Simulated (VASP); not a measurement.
# From VASP inputs to the unnamed code: BAs (distorted CsCl)

INCAR

```
NSW = 0
METAGGA = R2SCAN
ENCUT = 520
PREC = Accurate
NBANDS = 11
ISMEAR = -1
LASPH = .TRUE.
ALGO = Normal
IBRION = -1
LREAL = .FALSE.
LCHARG = .FALSE.
ISIF = 2
EDIFF = 1E-7
NELM = 120
SIGMA = 0.02
LWAVE = .FALSE.
```

KPOINTS

```
KPOINTS created by Atomic Simulation Environment
0
Gamma
8 8 8
0 0 0
```

POSCAR

```
B  As
 1.0000000000000000
     2.9199000000000002    0.0830000000000000   -0.0323000000000000
     0.0830000000000000    2.8984000000000001    0.0135000000000000
    -0.0323000000000000    0.0135000000000000    2.8813000000000000
 B   As
   1   1
Cartesian
  0.0818135800000000  2.8921475600000002  2.8793725499999998
  1.4693497600000001  1.5045738900000001  1.4409710400000000
```

VASP ran with the recommended PBE PAW datasets (8 valence electrons in the cell).

Translate these files to an unnamed-code input.



```yaml
crystal:
  lattice:
    - [2.9199, 0.083, -0.0323]
    - [0.083, 2.8984, 0.0135]
    - [-0.0323, 0.0135, 2.8813]
  atoms:
    - { symbol: B, position: [0.0108, 0.9929, 0.9948] }
    - { symbol: As, position: [0.4945, 0.5026, 0.5033] }
kpoints:
  mp_grid: { grid: [8, 8, 8] }
hamiltonian:
  xc: r2scan
scf:
  occupations: { method: fermi_dirac, width: 0.02 }
  n_extra_bands: 4
output:
  forces: true
  stress: true
  eigenvalues: true
```

Other inputs would serve too.

```tsv
	VASP	unnamed code
gap between bands v and c on the k mesh	-6.11 eV (bands overlap: a metal)	-6.12 eV (bands overlap: a metal)
least direct gap on the k mesh	0.11 eV	0.11 eV
pressure	3.9 GPa	3.8 GPa
largest force	0.10 eV/Å	0.10 eV/Å
```

The two codes use different PAW datasets and cutoffs. VASP's cell holds 8 valence electrons and the unnamed code's 18. The unnamed code's stress includes a Pulay correction; VASP's doesn't.
